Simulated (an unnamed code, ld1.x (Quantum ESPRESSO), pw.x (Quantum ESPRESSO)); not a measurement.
# Ge: does the TM potential hold in the solid?

```
Element                 : germanium (Ge)
Generator               : ld1.x (Quantum ESPRESSO) 7.5
Type                    : norm-conserving Troullier–Martins (Kleinman–Bylander form)
Functional              : PBE
Relativity              : scalar-relativistic
Frozen core             : [Ar] 3d10
Valence charge          : 4
Reference configuration : 4s2 4p2
Partial waves           : 4s (bound): rc 1.95 bohr; 4p (bound): rc 2.45 bohr; 4d channel at 0.05 Ry: rc 2.45 bohr
Local potential         : the d channel
Core correction         : none
```

Atomic tests: cutoffs needed: 15 Ry and 40 Ry (the cutoffs (Ry, on a coarse ladder) from which the occupation-weighted sum of valence levels, in a spherical-Bessel basis at the reference potential, stays within 10 and 1 mRy of its value at 400 Ry); ghost test: no extra level below or beside the all-electron valence levels (s, p, d, f tested) (spherical-Bessel basis up to 400 Ry, 20 bohr box); largest excitation error: -46 meV (all-electron minus pseudo) for 4s2 4p0, out of 7 test configurations.

Crystal test: fcc Ge in pw.x 7.5, no spin, 13³ k-points, Fermi–Dirac smearing 0.01 Ry, cutoffs 50/200 Ry. The reference is all-electron LAPW (unnamed code) with the same functional, mesh and smearing; V0 and B0 come from Birch–Murnaghan fits to the pressures at five volumes. Errors are pseudo minus all-electron; Δ is the rms difference of the E(V) curves that follow from these fits, minima aligned, over ±6 % about the mean V0. Mesh and smearing are coarse, so the numbers serve the comparison and aren't converged zero-temperature values; the lattice is a test structure that the element need not adopt.

All-electron: a0 = 4.278 Å (V0 = 19.58 Å³/atom), B0 = 60.8 GPa.

How far does the potential miss the all-electron equation of state?

mean pressure error (GPa): +3.22; a0 (Å): 4.347; a0 error (%): +1.60; B0 error (%): -1.4; Δ (meV/atom): 12.7. This is a poor potential for the solid.

```
V (Å³/atom)  P all-electron (GPa)  P pseudo (GPa)
     18.596                  3.50            7.42
     19.086                  1.64            5.16
     19.575                  0.01            3.18
     20.064                 -1.41            1.45
     20.554                 -2.66           -0.07
```

At the middle volume, how do free energy and pressure move when the wave cutoff is lowered (ecutrho kept at four times it)?

```csv
cutoff (Ry),shift of F (meV/atom),shift of P (GPa)
22,+91.7,-0.65
30,+32.5,-1.06
40,+1.1,-0.08
```

The run at the middle volume (84 k-points, 6 iterations) took about 4.5 s on one core of a shared host (Neoverse-V2, 96 threads, 742 GiB, load 30).
